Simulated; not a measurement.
Method: r2SCAN, no spin polarisation; PAW, plane waves to 500 eV, 4×4×2 (shifted by 0.5, 0, 0.5 steps) mesh, cold occupations (width 0.014 eV), atoms fixed.

Computed maps in the lattice plane spanned by a (left to right, 4.45 Å, 13 points from zero) and b (bottom to top, 4.43 Å, 13 points from zero), 90° apart, at height 0.152 along c. The fields are smooth PAW ones with compensation charges, not the true ones near nuclei.

Valence density. Digits on a logarithmic scale: 0 up to 0.03 e/Å³, each further digit a factor of 1.6, 9 from 1.3 e/Å³ up:
```
4445799998544
6655689996445
9986556654458
9998544443479
9999643333489
9999533223479
9997433222369
7764333322345
4443334433233
3333456654323
3334589996433
3334799998533
3345899999543
```

ELF. Ten even steps from '0' (0.11) to '9' (0.90):
```
0000146752001
0100024431000
3321001100002
6742011111014
9963011110025
7852011110024
4431011110003
1110011110000
0000000000000
0000001100000
1100024431001
1100147752001
1100259963001
```

Q: The cell is RbCd4P3. Which atoms lie within 0.2 Å of this plane, and where (fractions of a and b)?

A: Cd at (0.05, 0.60), Cd at (0.51, 0.00). The whole cell:
```
Rb Cd P
1.0
     4.44887   -0.00213    0.00872
    -0.00213    4.43303   -0.00085
     0.02163   -0.00212   10.99151
Rb Cd P
1 4 3
Direct
  0.99808 0.94810 0.51389
  0.05085 0.60308 0.15203
  0.51115 0.00194 0.15919
  0.99620 0.45609 0.84579
  0.51719 0.96693 0.84383
  0.43280 0.50651 0.32549
  0.50523 0.54062 0.71987
  0.02797 0.03750 0.00307
```

Origin: a known structure type with other elements, at an estimated volume, so it need not be a known compound. Caveats: atoms or cell far from equilibrium.

Cost: the run behind this (8 atoms in its input) needed 39 s of wall time on one thread (processor not recorded). The program was a development build.
